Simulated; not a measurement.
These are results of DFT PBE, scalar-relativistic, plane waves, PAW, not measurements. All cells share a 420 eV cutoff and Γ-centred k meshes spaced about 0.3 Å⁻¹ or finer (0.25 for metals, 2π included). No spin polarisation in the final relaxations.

All energies are static (0 K, no zero-point motion). All come from trial cells, and lower structures may exist.

Problem. Order these relaxed structures of TlPtN by energy, lowest first, with the energy over the lowest of them.
A.

```xyz
6
Lattice="1.8367 -4.4352 0.0000 1.8367 4.4352 0.0000 0.0000 0.0000 8.6882" Properties=species:S:1:pos:R:3 pbc="T T T"
Tl    1.8367    2.3146    2.1721
Tl    1.8367   -2.3146    6.5162
Pt    1.8367    0.0000    0.0000
Pt    1.8367    0.0000    4.3441
N     0.0000    0.0000    0.0000
N     0.0000    0.0000    4.3441
```

B.

```xyz
6
Lattice="4.1550 0.0000 0.0000 0.0000 4.1550 0.0000 0.0000 0.0000 7.7208" Properties=species:S:1:pos:R:3 pbc="T T T"
Tl    0.0000    0.0000    6.1470
Tl    0.0000    0.0000    1.5739
Pt    2.0775    2.0775    1.2895
Pt    2.0775    2.0775    6.4314
N     2.0775    2.0775    3.2906
N     2.0775    2.0775    4.4302
```

Solution. B (0 meV/atom), A (187 meV/atom). Forms: B P4/mmm; A Cmcm. Counting N atoms around Pt and Tl (those within 1.25 times the shortest such distance or 1.15 times the sum of covalent radii; a plus sign parts nearer from farther groups; the shortest distance is added where it is long for a bond): B has Tl 4+4 from 3.4 Å, Pt 1; A has Tl 2+4 from 3.0 Å, Pt 2. B holds N–N pairs as short as in free N₂ molecules (shortest 1.14 Å); in A the shortest N–N distance is 3.67 Å. Even the lowest lies +0.18 eV/atom against the elements.

Spin–orbit coupling, which can matter for Pt and Tl, is left out. The P4/mmm cell has imaginary phonons, to 14i cm⁻¹ on its k mesh, which in a cell without a gap can be an artefact. Without a clear test, and held by symmetry: Cmcm. Some candidate types were left out of the draw beforehand, so a known form may be missing.

Time and hardware: 4 of the runs behind this (PBE cell relaxation; inputs of 6 atoms) took 48 s to 3.9 min of wall time each, on one thread of Arm Neoverse V1. Launch command: `dft run input.yaml --threads 1 --pin off --max-ram 2560MiB --backend cpu --events-out ev --progress --plain --runs-dir out`. The hosts were shared with other jobs. The program was a development build.
